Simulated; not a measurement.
BaSrO2, ordered on the rocksalt lattice (P4/mmm) with 4 atoms a cell, relaxed with r2SCAN, was run in a plane-wave code under altered settings. All numbers are computed, without spin polarisation but where a row says otherwise.

```
CELL_PARAMETERS angstrom
3.79957 0.00000 0.00000
0.00000 3.79957 0.00000
0.00000 0.00000 5.36847
ATOMIC_POSITIONS crystal
Sr 0.00000 0.00000 0.00000
O 0.00000 0.00000 0.50000
Ba 0.50000 0.50000 0.50000
O 0.50000 0.50000 0.00000
```

The base run's other keys:
```yaml
kpoints:
  mp_grid: { grid: [4, 4, 2] }
hamiltonian:
  xc: hse06
scf:
  occupations: { method: fixed }
  n_extra_bands: 5
```

It takes 14 iterations with 1489 plane waves at 420 eV and 12 k points, and leaves a mean stress of -0.13 GPa. The gap over this mesh is 3.573 eV. It ran on 4 threads of Arm Neoverse V1, on a shared host.

Outcomes, with energy and stress as changes against the base:

| setting | outcome | ΔF (meV/atom) | Δ mean stress (GPa) | gap on the mesh (eV) | iterations | wall time |
| --- | --- | --- | --- | --- | --- | --- |
| PBE hybrid, exx coeff 0.35, omega 0.3 1/Å | converged | – | -0.6 | 3.793 | 14 | 10 s |
| PBE hybrid, exx coeff 0.3, omega 0.5 1/Å | converged | – | 0.0 | 3.107 | 14 | 10 s |
| scf.mixing.beta: 0.05 | converged | 0.0 | 0.0 | 3.573 | 16 | 10 s |

A dash marks a value that wasn't obtained or can't be compared. Stress is positive in compression. The base took 10 s. The base's mesh is coarse for a hybrid, so its own values aren't converged.

- PBE hybrid, exx coeff 0.35, omega 0.3 1/Å. That is 35 % exact exchange, screened with ω = 0.3 1/Å, against HSE06's 25 % screened at 0.208 1/Å. The mean stress moves by -0.6 GPa and the gap on the mesh by +0.220 eV (to 3.793). Totals of different functionals aren't comparable.
- PBE hybrid, exx coeff 0.3, omega 0.5 1/Å. That is 30 % exact exchange, screened with ω = 0.5 1/Å, against HSE06's 25 % screened at 0.208 1/Å. The mean stress moves by 0.0 GPa and the gap on the mesh by -0.466 eV (to 3.107). Totals of different functionals aren't comparable.

Within 1 meV an atom, 0.1 GPa and 0.005 eV of the base stay: scf.mixing.beta: 0.05.

Spin-orbit coupling is left out.

The program warns that its thresholds are loose for a hybrid's stress.

The meshes of the hybrids are coarse, so their gaps aren't converged to the digits shown.
